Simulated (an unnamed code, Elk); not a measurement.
Core-level binding energy of Ru in elemental Ru

```
Ru
1.0
    -4.04616    2.33605    4.36985
     4.04616   -2.33605    4.36985
     1.34872    2.33605   -4.36985
Ru
8
Direct
  0.95833 0.29167 0.00000
  0.45833 0.79167 0.00000
  0.45833 0.29167 0.50000
  0.95833 0.79167 0.50000
  0.54167 0.20833 0.00000
  0.04167 0.70833 0.00000
  0.04167 0.20833 0.50000
  0.54167 0.70833 0.50000
```

The cell is held at a set volume and isn't relaxed, so it needn't be at zero pressure.

Computed with Elk 11.2.3 (with local patches); functional PBE, scalar-relativistic. Settings: a Γ-centred 9×9×9 k mesh, Fermi–Dirac smearing of 0.082 eV, R·Kmax = 7, lmax = 8, sphere radii Ru 2.40 bohr, no spin polarisation. Methods: all-electron APW+lo with Dirac cores.

Elk's basis wasn't converged run by run.

Part or all of an electron is taken from a core state of atom 1 (Ru) and put into the lowest empty bands, so the cell stays neutral. The hole repeats at 5.1 Å and is shared by both spins, which makes its energy higher than that of a spin-polarised hole, most of all for deep s shells.

| hole | ground-state level below the Fermi level (eV) | ΔE per electron (eV) | level below the new Fermi level (eV) | valence charge drawn into the sphere (e) |
| --- | --- | --- | --- | --- |
| 0.50 in 3p3/2 | 436.87 | 441.45 | 446.14 | 0.595 |
| 1.00 in 3p3/2 | 436.87 | 446.07 | ? | 1.180 |
| 1.00 in 3p1/2 | 459.09 | 468.72 | ? | 1.182 |

Question: What belongs in the row "1.00 in 3p3/2", column "level below the new Fermi level (eV)"?

Answer: 455.35.

Question: Fill in "level below the new Fermi level (eV)" for the row "1.00 in 3p1/2".

Answer: 478.44.

Question: Which two entries should agree by Slater's transition-state argument, and do they?

Answer: The level at half a hole and the energy of the whole hole: 446.14 against 446.07 eV, a difference of 0.07 eV. The whole hole costs 9.2 eV more than the depth of the ground-state level.

Question: What spin–orbit splitting do the two whole holes give?

Answer: 22.65 eV, against 22.22 eV between the ground-state levels.

Question: What does the unnamed code give on PAW files with a hole dataset, in the same cell and mesh (cutoff 420 eV, files made under PBE, valence with spin)?

Answer: 3d 279.44 eV, 2p 2870.04 eV, 3p 452.89 eV. For p, d and f shells these are weighted means of the spin–orbit lines, which lie above the line of higher j. The two programs treat the hole's spin and the core's relativity in different ways, so their absolute values needn't agree.

Question: Replace the atom by Rh (the equivalent core). How alike is the screening?

Answer: The sphere gains 1.191 e over the ground state, against 1.180 e of valence charge with the whole hole.

Wall-clock times with 8 atoms in the input: unnamed code (2 runs), 3.6 to 7 min each. They ran on 2 threads of Arm Neoverse V1. Each time covers all that its run computed. The hosts were shared, and the unnamed code was a development build.
